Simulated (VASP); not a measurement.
# CoSi2 in VASP: relaxation of the atoms with PBEsol

Aim: the relaxation of the atoms of CoSi2 with PBEsol.

All numbers are computed with VASP 6.6.1; they aren't measurements. Logs are shortened: lines on timing, memory, paths and dates and some standing lists are left out, and cuts for length are marked.

## Step 1: Starting point

The cell holds a slab with vacuum, 6 atoms: a = 3.582 Å, b = 3.582 Å, c = 25.937 Å, α = 90.00°, β = 90.00°, γ = 120.00°.

The cell was built by a generator and needn't be a form met in nature.

## Step 2: Relaxation of the atoms, PBEsol

INCAR

```
PREC     = Accurate       # precision mode
ENCUT    = 520            # plane-wave cutoff, eV
EDIFF    = 1E-7           # SCF threshold, eV
ISMEAR   = 1              # smearing method
SIGMA    = 0.1            # smearing width, eV
LREAL    = False          # projectors in reciprocal space
LASPH    = True           # aspherical terms in the spheres
NELM     = 120            # most SCF steps
ALGO     = Normal         # electronic algorithm
ISIF     = 2              # what is computed and relaxed
LWAVE    = False          # write WAVECAR
LCHARG   = False          # write CHGCAR
LDIPOL   = True         
IDIPOL   = 3            
DIPOL    = 0.5 0.5 0.500
GGA      = PS             # functional
IBRION   = 2              # ionic algorithm
NSW      = 90             # ionic steps
EDIFFG   = -0.02          # ionic threshold
KPAR     = 2
```

KPOINTS

```
regular mesh
0
Gamma
  11 11 1
```

POSCAR

```
CoSi2
1.0
    3.5820332700      0.0000000000      0.0000000000
   -1.7910166300      3.1021317400      0.0000000000
    0.0000000000      0.0000000000     25.9366308700
Si Co
4 2
Direct
    0.6666670000      0.3333330000      0.4060238200
    0.0000000000      1.0000000000      0.4686758900
    0.3333340000      0.6666660000      0.5313241100
    0.6666670000      0.3333330000      0.5939761800
    0.3333340000      0.6666660000      0.4373517800
    0.0000000000      1.0000000000      0.5626520700
```

Potentials or basis: VASP PAW PBE potentials, release 64 (Si, Co).

Run with:

```
> cat potpaw_PBE.64/Si/POTCAR potpaw_PBE.64/Co/POTCAR > POTCAR
> mpirun -np 2 vasp_std > vasp.out
```

OUTCAR:

```text
PREC = Accurate
   ENCUT = 520
   EDIFF = 1E-7
   ISMEAR = 1
   LREAL = False
   LASPH = True
   NELM = 120
   ISIF = 2
   GGA = PS
   IBRION = 2
   NSW = 90
   EDIFFG = -0.02

 ion  position               nearest neighbor table
   1  0.667  0.333  0.406-   5 2.22   5 2.22   5 2.22   2 2.63   2 2.63   2 2.63
   2  0.000  0.000  0.469-   5 2.22   5 2.22   5 2.22   6 2.44   3 2.63   3 2.63   3 2.63   1 2.63
                             1 2.63   1 2.63
   3  0.333  0.667  0.531-   6 2.22   6 2.22   6 2.22   5 2.44   2 2.63   2 2.63   2 2.63   4 2.63
                             4 2.63   4 2.63
   4  0.667  0.333  0.594-   6 2.22   6 2.22   6 2.22   3 2.63   3 2.63   3 2.63
   5  0.333  0.667  0.437-   2 2.22   2 2.22   2 2.22   1 2.22   1 2.22   1 2.22   3 2.44
   6  0.000  0.000  0.563-   4 2.22   4 2.22   4 2.22   3 2.22   3 2.22   3 2.22   2 2.44

  LATTYP: Found a hexagonal cell.
 ALAT       =     3.5820332700
 C/A-ratio  =     7.2407565522

  Lattice vectors:

 A1 = (   3.5820332700,   0.0000000000,   0.0000000000)
 A2 = (  -1.7910166300,   3.1021317400,   0.0000000000)
 A3 = (   0.0000000000,   0.0000000000,  25.9366308700)

Analysis of symmetry for initial positions (statically):
=====================================================================
 Subroutine PRICEL returns:
 Original cell was already a primitive cell.

 Routine SETGRP: Setting up the symmetry group for a
 hexagonal supercell.

 Subroutine GETGRP returns: Found 12 space group operations
 (whereof  6 operations were pure point group operations)
 out of a pool of 24 trial point group operations.

The static configuration has the point symmetry C_3v.
 The point group associated with its full space group is D_3d.

Analysis of symmetry for dynamics (positions and initial velocities):
=====================================================================
 Subroutine PRICEL returns:
 Original cell was already a primitive cell.

 Routine SETGRP: Setting up the symmetry group for a
 hexagonal supercell.

 Subroutine GETGRP returns: Found 12 space group operations
 (whereof  6 operations were pure point group operations)
 out of a pool of 24 trial point group operations.

The dynamic configuration has the point symmetry C_3v.
 The point group associated with its full space group is D_3d.

 Subroutine INISYM returns: Found 12 space group operations
 (whereof  6 operations are pure point group operations),
 and found     1 'primitive' translations

----------------------------------------------------------------------------------------

                                     Primitive cell

  volume of cell :     288.2063

  direct lattice vectors                    reciprocal lattice vectors
     3.582033270  0.000000000  0.000000000     0.279171053  0.161179486  0.000000000
    -1.791016630  3.102131740  0.000000000     0.000000000  0.322358972  0.000000000
     0.000000000  0.000000000 25.936630870     0.000000000  0.000000000  0.038555509

  length of vectors
     3.582033270  3.582033208 25.936630870     0.322358967  0.322358972  0.038555509

  position of ions in fractional coordinates (direct lattice)
     0.666667000  0.333333000  0.406023820
     0.000000000  0.000000000  0.468675890
     0.333334000  0.666666000  0.531324110
     0.666667000  0.333333000  0.593976180
     0.333334000  0.666666000  0.437351780
     0.000000000  0.000000000  0.562652070

  ion indices of the primitive-cell ions
   primitive index   ion index
                 1           1
                 2           2
                 3           3
                 4           4
                 5           5
                 6           6

----------------------------------------------------------------------------------------

 KPOINTS: regular mesh

Automatic generation of k-mesh.
 Grid dimensions read from file:
 generate k-points for:   11   11    1

 Generating k-lattice:

  Cartesian coordinates                     Fractional coordinates (reciprocal lattice)
     0.025379187  0.014652681  0.000000000     0.090909091 -0.000000000  0.000000000
     0.000000000  0.029305361  0.000000000     0.000000000  0.090909091  0.000000000
     0.000000000  0.000000000  0.038555509     0.000000000  0.000000000  1.000000000

  Length of vectors
     0.029305361  0.029305361  0.038555509

  Shift w.r.t. Gamma in fractional coordinates (k-lattice)
     0.000000000  0.000000000  0.000000000

 Subroutine IBZKPT returns following result:
 ===========================================

 Found     16 irreducible k-points:

 Following reciprocal coordinates:
            Coordinates               Weight
  0.000000  0.000000  0.000000      1.000000
  0.090909  0.000000  0.000000      6.000000
  0.181818  0.000000  0.000000      6.000000
  0.272727  0.000000  0.000000      6.000000
  0.363636  0.000000  0.000000      6.000000
  0.454545 -0.000000  0.000000      6.000000
[... 8 lines left out ...]
  0.272727  0.272727  0.000000      6.000000
  0.363636  0.272727  0.000000      6.000000
   k-points           NKPTS =     16   k-points in BZ     NKDIM =     16   number of bands    NBANDS=     21
   number of dos      NEDOS =    301   number of ions     NIONS =      6
   total plane-waves  NPLWV = 153664
   dimension x,y,z NGX =    28 NGY =   28 NGZ =  196
   dimension x,y,z NGXF=    56 NGYF=   56 NGZF=  392
   ions per type =               4   2
   NGX,Y,Z   is equivalent  to a cutoff of  13.00, 13.00, 12.56 a.u.
   NGXF,Y,Z  is equivalent  to a cutoff of  25.99, 25.99, 25.13 a.u.
 SYSTEM =  unknown system
   PREC   = accura    normal or accurate (medium, high low for compatibility)
   ISTART =      0    job   : 0-new  1-cont  2-samecut
   ICHARG =      2    charge: 1-file 2-atom 10-const
   ISPIN  =      1    spin polarized calculation?
   LNONCOLLINEAR =      F non collinear calculations
   LSORBIT =      F    spin-orbit coupling
   LASPH  =      T    aspherical Exc in radial PAW
   ENCUT  =  520.0 eV  38.22 Ry    6.18 a.u.   6.66  6.66 48.22*2*pi/ulx,y,z
   NELM   =    120;   NELMIN=  2; NELMDL= -5     # of ELM steps
   EDIFF  = 0.1E-06   stopping-criterion for ELM
   LREAL  =      F    real-space projection
   EDIFFG = -.2E-01   stopping-criterion for IOM
   NSW    =     90    number of steps for IOM
   IBRION =      2    ionic relax: 0-MD 1-quasi-New 2-CG
   NFREE  =      1    steps in history (QN), initial steepest desc. (CG)
   ISIF   =      2    stress and relaxation
   ISYM   =      2    0-nonsym 1-usesym 2-fastsym
   POTIM  = 0.5000    time-step for ionic-motion
   TEBEG  =    0.0;   TEEND  =   0.0 temperature during run
   PSTRESS=    0.0 pullay stress
   NELECT =      34.0000    total number of electrons
   NUPDOWN=      -1.0000    fix difference up-down
   EMIN   =  10.00;   EMAX   =-10.00  energy-range for DOS
   EFERMI =   0.00;   METHOD = LEGACY
   ISMEAR =     1;   SIGMA  =   0.10  broadening in eV -4-tet -1-fermi 0-gaus
   EFERMI_NEDOS =   21; number of points for ismear=-14 and -15
   IALGO  =     38    algorithm
   IMIX   =      4    mixing-type and parameters
     AMIX     =   0.40;   BMIX     =  1.00
     AMIX_MAG =   1.60;   BMIX_MAG =  1.00
  volume/ion in A,a.u.               =      48.03       324.15
  Fermi-wavevector in a.u.,A,eV,Ry     =   0.802910  1.517279  8.771184  0.644664
  Thomas-Fermi vector in A             =   1.910677
   LORBIT       =      0    0 simple, 1 ext, 2 COOP (PROOUT), +10 PAW based schemes
   GGA     = PS    functional components
   LHFCALC =     F    Hartree Fock is set to
   AEXX    =    0.0000 exact exchange contribution
   IVDW    =     0    specifies the selected vdW correction
   LEPSILON=     F    determine dielectric tensor
   LRPA    =     F    only Hartree local field effects (RPA)
 conjugate gradient relaxation of ions
 non-spin polarized calculation
 Methfessel and Paxton  Order N= 1 SIGMA  =   0.10
  energy-cutoff  :      520.00
  volume of cell :      288.21
 maximum number of plane-waves:      7825
 NGX is ok and might be reduce to    28
   NGX = 13   NGY = 13   NGZ = 97

 dipolmoment           0.000000      0.000000     -0.000000 electrons x Angstroem

--------------------------------------- Ionic step        1  -------------------------------------------

 number of electron      34.0000005 magnetization

 Free energy of the ion-electron system (eV)
  ---------------------------------------------------
  ext. energy  EPLUGINS =         0.00000000
  ---------------------------------------------------
  free energy    TOTEN  =       -39.18130145 eV

  energy without entropy =      -39.18155792  energy(sigma->0) =      -39.18138694

------------------------ aborting loop because EDIFF is reached ----------------------------------------

  FORCE on cell =-STRESS in cart. coord.  units (eV):
  Direction    XX          YY          ZZ          XY          YZ          ZX
  --------------------------------------------------------------------------------------
  -------------------------------------------------------------------------------------
  Total        5.4328181      5.4328178     -2.3712432      0.0000000      0.0000000     -0.0000000
  in kB       30.2017654     30.2017641    -13.1820594      0.0000000      0.0000000     -0.0000000
  external PRESSURE =      15.7404900 kB  Pullay stress =       0.0000000 kB
[... 225 lines left out ...]
  energy  without entropy=      -39.3031985083  energy(sigma->0) =      -39.30370358

--------------------------------------- Ionic step        7  -------------------------------------------

 number of electron      34.0000005 magnetization

 dipolmoment           0.000000      0.000000      0.000844 electrons x Angstroem

 Free energy of the ion-electron system (eV)
  ---------------------------------------------------
  ext. energy  EPLUGINS =         0.00000000
  ---------------------------------------------------
  free energy    TOTEN  =       -39.30477259 eV

  energy without entropy =      -39.30398961  energy(sigma->0) =      -39.30451159

 E-fermi :  -0.8059     XC(G=0):  -3.7456

 val. band max:       -1.0221118183   @ k =   0.1818   0.0000   0.0000
 cond. band min:      -0.8040268393   @ k =   0.0909   0.0909   0.0000
 fundamental gap:      0.2180849790
 Fermi energy:        -0.8059087377

 k-point     1 :       0.0000    0.0000    0.0000
  band No.  band energies     occupation
      1     -13.9539      2.00000
      2     -11.7751      2.00000
      3      -8.7681      2.00000
      4      -4.9920      2.00000
      5      -4.8120      2.00000
      6      -4.8120      2.00000
[... 373 lines left out ...]
     20       0.2237     -0.00000
     21       2.4807      0.00000

------------------------ aborting loop because EDIFF is reached ----------------------------------------

 vacuum level on the upper side and lower side of the slab       (xc-potential included)        -0.093        -0.106

  FORCE on cell =-STRESS in cart. coord.  units (eV):
  Direction    XX          YY          ZZ          XY          YZ          ZX
  --------------------------------------------------------------------------------------
  -------------------------------------------------------------------------------------
  Total        5.3192589      5.3192587     -0.0484848      0.0000000      0.0000000     -0.0000000
  in kB       29.5704749     29.5704736     -0.2695335      0.0000000      0.0000000     -0.0000000
  external PRESSURE =      19.6238050 kB  Pullay stress =       0.0000000 kB

 VOLUME and BASIS-vectors are now :
 -----------------------------------------------------------------------------
  energy-cutoff  :      520.00
  volume of cell :      288.21
      direct lattice vectors                 reciprocal lattice vectors
     3.582033270  0.000000000  0.000000000     0.279171053  0.161179486  0.000000000
    -1.791016630  3.102131740  0.000000000     0.000000000  0.322358972  0.000000000
     0.000000000  0.000000000 25.936630870     0.000000000  0.000000000  0.038555509
[... 12 lines left out ...]
  FREE ENERGIE OF THE ION-ELECTRON SYSTEM (eV)
  ---------------------------------------------------
  free  energy   TOTEN  =       -39.3047725884 eV

  energy  without entropy=      -39.3039896075  energy(sigma->0) =      -39.30451159

 reached required accuracy - stopping structural energy minimisation

 vacuum level on the upper side and lower side of the slab         3.836         3.823
```

It took 4.8 min on 2 MPI ranks of AMD EPYC 9R45 (Zen 5), shared host; peak memory 0.45 GiB.

What came out:

- Free energy: -39.3048 eV
- Energy gained by relaxing: 20.6 meV/atom
- Ionic steps: 7
- Largest force after relaxing: 0.011 eV/Å
- Band gap on the k mesh: none (metal or under the smearing width)

Forces in eV/Å, atoms in the order of the input:
```
Si   0.000  0.000  0.011
Si   0.000  0.000  0.011
Si   0.000  0.000 -0.011
Si   0.000  0.000 -0.011
Co   0.000  0.000 -0.009
Co   0.000  0.000  0.009
```

The path:
```tsv
step	energy change (eV)	largest force (eV/Å)	pressure (GPa)
1	0.0000	1.1194	1.57
2	-0.0955	0.4804	1.50
3	-0.1119	0.3042	1.51
4	-0.1188	0.1398	1.63
5	-0.1195	0.1694	1.69
6	-0.1227	0.0810	1.84
7	-0.1235	0.0115	1.96
```

Final structure:
```
Si Co
1.0
     3.58203    0.00000    0.00000
    -1.79102    3.10213    0.00000
     0.00000    0.00000   25.93663
Si Co
4 2
Direct
  0.66667 0.33333 0.40795
  0.00000 0.00000 0.47225
  0.33333 0.66667 0.52775
  0.66667 0.33333 0.59205
  0.33333 0.66667 0.43771
  0.00000 0.00000 0.56229
```

Levels at points of the mesh, in eV from the Fermi level:
```tsv
k point	band 13	band 14	band 15	band 16	band 17	band 18	band 19	band 20	band 21
(0.00, 0.00, 0.00)	-1.82	-1.50	1.21	1.21	1.77	3.11	3.49	3.49	4.08
```

Caveat: the PAW data sets were made with another functional, which shifts forces and pressure a little. Spin polarisation is off, so any magnetic state and its effect on volume and gap are missing.
